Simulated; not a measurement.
Level of theory: DFT PBE, scalar-relativistic, plane waves, PAW. All cells share a 420 eV cutoff and Γ-centred k meshes spaced at most about 0.3 Å⁻¹ (about 0.25 or finer for metals, 2π included). No spin polarisation.

Each guess is relaxed in cell and atoms at zero pressure, on a coarse mesh first where it starts far from rest and then on a converged one. The steps can't lower the symmetry of the start, but it can rise. Energies are static (0 K, no zero-point motion).

Two unrelaxed guesses for In₂WSe₃:

A.

Space group P-3m1 (No. 164). a = 4.950 Å, b = 4.950 Å, c = 7.916 Å, α = 90.00°, β = 90.00°, γ = 120.00°
```tsv
atom	site	symmetry	x	y	z
In	2d	3m.	0.6667	0.3333	0.7445
W	1a	-3m.	0.0000	0.0000	0.0000
Se	1b	-3m.	0.0000	0.0000	0.5000
Se	2d	3m.	0.6667	0.3333	0.3533
```

B.

Space group P4/mmm (No. 123). a = 4.142 Å, b = 4.142 Å, c = 10.002 Å, α = 90.00°, β = 90.00°, γ = 90.00°
| atom | site | symmetry | x | y | z |
| --- | --- | --- | --- | --- | --- |
| In | 2f | mmm. | 0.5000 | 0.0000 | 0.0000 |
| W | 1c | 4/mmm | 0.5000 | 0.5000 | 0.0000 |
| Se | 2g | 4mm | 0.0000 | 0.0000 | 0.6928 |
| Se | 1a | 4/mmm | 0.0000 | 0.0000 | 0.0000 |

Task: Where do they end, and which end is lower?

Result: A ends lower, by 1.49 eV/atom. A: P-3m1 at 28.0 Å³/atom → P-3m1 at 26.5 Å³/atom; B: P4/mmm at 28.6 Å³/atom → P4/mmm at 45.1 Å³/atom. Counting Se atoms around In and W (those within 1.25 times the shortest such distance or 1.15 times the sum of covalent radii, 1.27 where that leaves under three; the shortest distance is added where it exceeds 1.18 times the sum of covalent radii), the end of A has In 3, W 6 and the end of B has In 2, W 4 from 3.9 Å. The end of B holds Se–Se pairs (shortest 2.23 Å); in the end of A the shortest Se–Se distance is 3.54 Å. End of A. Conventional cell: a = 3.541 Å, c = 14.626 Å. In is surrounded by 3 Se at 2.89 Å; W is surrounded by 6 Se at 2.59 Å; Se on a site of symmetry -3m has 6 In at 2.89 Å and 6 Se at 3.54 Å; 1 more site not described. End of B. Conventional cell: a = 5.559 Å, c = 8.747 Å. Around In lie 2 Se at 2.78 Å and 2 W at 2.78 Å; W is surrounded by 4 In at 2.78 Å; Se on a site of symmetry 4mm has 1 Se at 2.23 Å and 1 Se at 3.26 Å; 1 more site not described.

Ends held by symmetry can be saddle points. Neither end is the lowest form computed: that has space group P-6m2 (No. 187) and lies 118 meV/atom below the better end. Weakly bound directions are ill-defined at this level, which has no dispersion term (P-3m1, P4/mmm), and this can change margins and order among such cells. These runs have no spin–orbit coupling, which can matter for W.

Some types were kept out of the candidates beforehand, so the set may lack a known form.
